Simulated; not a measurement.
Crystal: CuO.

```
Cu O
1.0
     3.17953    0.00000    0.00000
    -1.58977    2.75356    0.00000
     0.00000    0.00000    4.43149
Cu O
2 2
Direct
  0.00000 0.00000 0.00000
  0.00000 0.00000 0.50000
  0.33333 0.66667 0.25000
  0.66667 0.33333 0.75000
```

Measurements of this composition are mostly on another form, of space group No. 15.

Base run:

* Program: an electronic-structure code
* Functional: LDA
* Potentials or basis: built-in PAW
* Cutoff: 420 eV
* Density cutoff: 1680 eV
* k mesh: 10 × 10 × 6
* Occupations: fermi-dirac, width 0.05 eV
* Spin: no spin polarisation
* Hubbard terms: Cu d U = 5 eV

Its results: band gap on the k mesh none (metal or under the smearing width); pressure -7.2 GPa.

Question: The run is repeated on the same cell with these changes: hubbard terms from Cu d U = 5 eV to Cu d U = 2 eV. What comes out?

Answer: Band gap on the k mesh none (metal or under the smearing width); pressure -9.1 GPa.

Caveats: the run has no spin polarisation; U without spin polarisation on a metal has little footing; the PAW data sets come from PBE, with cores solved anew for the run's functional, which leaves a small shift of forces and pressure.

Not every run made on this cell is shown here.

Of two timed runs behind this (inputs of 4 atoms), the shorter took 6.8 s of wall time and the longer 6.9 s, on 2 threads of Arm Neoverse V2. Launch command: `dft run input.yaml --threads 2 --pin off --max-ram 5632MiB --backend cpu --events-out ev --progress --plain --runs-dir out`. The hosts were shared, and the program was a development build.
